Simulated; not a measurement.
# 71Ga NMR of the central transition in Ga₂S₃

Cell: a structure deposited in the COD, its atoms then relaxed with PBE in this cell.

Space group Cc (No. 9); a = 11.1070, b = 6.3950, c = 7.0210 Å, β = 121.17°.

```
site  Wyckoff  site symmetry       x       y       z
 Ga1       4a              1  0.5415  0.9028  0.1242
 Ga3       4a              1  0.2001  0.9322  0.1158
  S5       4a              1  0.4923  0.5843  0.9804
  S7       4a              1  0.3385  0.9012  0.5026
  S9       4a              1  0.6770  0.0818  0.0098
```

One atom of each set is listed; the run and its k-mesh use a cell of 10 atoms with edges of 6.41, 6.41, 7.02 Å.

Method: Kohn–Sham DFT, PBEsol, plane waves and PAW, scalar-relativistic, 420 eV cutoff, Γ-centred 8×8×7 k-points, Fermi–Dirac smearing 0.02 eV.

71Ga has I = 3/2 and Q = 107.0 mb (Pyykkö 2018); at 7.05 T its Larmor frequency is ν₀ = 91.8 MHz. Only the quadrupole interaction is simulated: positions count from each site's isotropic chemical shift, and shift anisotropy, dipolar and J coupling are left out.

**Question.** What does the 71Ga spectrum (static powder) show for each site?

**Answer.** 

```tsv
site	first shell	C_Q (MHz)	η	P_Q (MHz)	δ_QIS (ppm)	breadth (kHz)
Ga1	4 S at 2.21–2.34 Å	-13.8	0.34	14.1	-587	352
Ga3	4 S at 2.21–2.34 Å	-14.5	0.18	14.5	-628	344
```

δ_QIS = −(ν_Q²/30ν₀²)[I(I+1) − 3/4](1 + η²/3) × 10⁶ ppm with ν_Q = 3|C_Q|/[2I(2I−1)]; it falls as 1/B₀² in ppm, and the breadth as 1/B₀ in kHz.

At Ga1 and Ga3 V_zz points along its shortest bond, to S (within 4°) in each case.

The run behind this (10 atoms in its input) took 49 s on 4 threads of Intel Xeon Platinum 8488C (Sapphire Rapids), with a peak memory of 1.3 GiB. Launch command: `dft run input.yaml --threads 4 --pin off --max-ram 8192MiB --backend cpu --events-out ev --progress --plain --runs-dir out`. The host was shared, so the time is rough. The program was a development build.
